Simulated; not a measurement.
The calculation used an electronic-structure code, DFT PBE, scalar-relativistic, plane waves, PAW. Settings: cutoff 420 eV, Γ-centred meshes spaced at most about 0.3 Å⁻¹ (2π included), Gaussian smearing. No spin polarisation.

Temperature and zero-point effects are left out.

Task: Order these relaxed structures of Sn₂PbO₃ by energy, lowest first, with the energy over the lowest of them.
A.

Space group P4/nmm:1 (No. 129). a = 3.925 Å, b = 3.925 Å, c = 15.885 Å, α = 90.00°, β = 90.00°, γ = 90.00°
```
atom  site  symmetry       x       y       z
  Sn    2c       4mm  0.5000  0.0000  0.5857
  Sn    2c       4mm  0.0000  0.5000  0.7295
  Pb    2c       4mm  0.5000  0.0000  0.9220
   O    4f      2mm. 0.5000  0.5000  0.6576
   O    2a      -4m2  0.5000  0.5000  0.0000
```

B.

Space group P4mm (No. 99). a = 3.920 Å, b = 3.920 Å, c = 15.661 Å, α = 90.00°, β = 90.00°, γ = 90.00°
```
atom  site  symmetry       x       y       z
  Sn    1a       4mm  0.0000  0.0000  0.0814
  Sn    1b       4mm  0.5000  0.5000  0.2531
  Sn    1b       4mm  0.5000  0.5000  0.5946
  Sn    1b       4mm  0.5000  0.5000  0.9354
  Pb    1a       4mm  0.0000  0.0000  0.4050
  Pb    1a       4mm  0.0000  0.0000  0.7467
   O    2c      2mm. 0.0000  0.5000  0.0052
   O    2c      2mm. 0.0000  0.5000  0.3225
   O    2c      2mm. 0.0000  0.5000  0.6642
```

Result: B (0 meV/atom), A (12 meV/atom). Counting O atoms around Pb and Sn (those within 1.25 times the shortest such distance or 1.15 times the sum of covalent radii, 1.27 where that leaves under three): B has Sn 4, Pb 4; A has Sn 4, Pb 4. Both come from invented guesses. The lowest form computed isn't among them: it has space group Pmmn (No. 59), 20.1 Å³/atom and lies 14 meV/atom below the best shown.

Weakly bound directions are ill-defined at this level, which has no dispersion term (P4mm, P4/nmm), and this can change margins and order among such cells. These runs have no spin–orbit coupling, which can matter for Pb. Cells relaxed within their symmetry can be saddle points. Some structure types and database cells were kept out of the candidates from the start, so a known form may be missing.
